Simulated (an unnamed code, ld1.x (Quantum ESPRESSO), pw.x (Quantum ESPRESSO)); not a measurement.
**From atom to crystal: RRKJ potential for tungsten (W)**

| Item | Value |
| --- | --- |
| Element | W (Z = 74) |
| Generator | ld1.x (Quantum ESPRESSO) 7.5 |
| Type | norm-conserving RRKJ (Kleinman–Bylander form) |
| Functional | PBEsol |
| Relativity | scalar-relativistic |
| Frozen core | [Xe] 4f14 |
| Valence charge | 6 |
| Reference configuration | 5d4 6s2 6p0 |
| Partial waves | 6p (bound, empty): rc 3.05 bohr; 5d (bound): rc 1.60 bohr; 6s (bound): rc 2.40 bohr |
| Local potential | the s channel |
| Core correction | a·sin(br)/r model core, default radius (core density twice the valence density) |

Atomic tests: cutoffs needed: 50 Ry and 70 Ry (the cutoffs (Ry, on a coarse ladder) from which the occupation-weighted sum of valence levels, in a spherical-Bessel basis at the reference potential, stays within 10 and 1 mRy of its value at 400 Ry); ghost test: no extra level below or beside the all-electron valence levels (p, d, s, f tested) (spherical-Bessel basis up to 400 Ry, 20 bohr box); largest excitation error: -202 meV (all-electron minus pseudo) for 5d3 6s0 6p0, out of 7 test configurations.

Crystal test: fcc W in pw.x 7.5, no spin, 14³ k-points, Fermi–Dirac smearing 0.01 Ry, cutoffs 85/340 Ry. The reference is all-electron LAPW (unnamed code) with the same functional, mesh and smearing; V0 and B0 come from Birch–Murnaghan fits to the pressures at five volumes. Errors are pseudo minus all-electron; Δ is the rms difference of the E(V) curves that follow from these fits, minima aligned, over ±6 % about the mean V0. Mesh and smearing are coarse, so the numbers serve the comparison and aren't converged zero-temperature values; the lattice is a test structure that the element need not adopt.

| V (Å³/atom) | P all-electron (GPa) | P pseudo (GPa) |
| --- | --- | --- |
| 15.195 | 17.15 | 24.34 |
| 15.595 | 8.12 | 14.58 |
| 15.995 | 0.14 | 5.97 |
| 16.395 | -6.90 | -1.62 |
| 16.795 | -13.11 | -8.31 |

All-electron: a0 = 4.000 Å (V0 = 16.00 Å³/atom), B0 = 298.8 GPa.

Pseudopotential: mean pressure error (GPa): +5.91; a0 (Å): 4.025; a0 error (%): +0.63; B0 error (%): -0.1; Δ (meV/atom): 19.9. The largest radius (3.05 bohr) exceeds half the bond length (2.67 bohr), so the spheres overlap, which is one possible source of error among others. This is a poor potential for the solid.

Task: At the middle volume, how do free energy and pressure move when the wave cutoff is lowered (ecutrho kept at four times it)?

Result:

| cutoff (Ry) | shift of F (meV/atom) | shift of P (GPa) |
| --- | --- | --- |
| 38 | +313.3 | -2.31 |
| 51 | +111.8 | -4.29 |
| 68 | +4.7 | -0.55 |

The run at the middle volume (104 k-points, 7 iterations) took about 8.7 s on one core of a shared host (Neoverse-V2, 32 threads, 247 GiB, load 12).
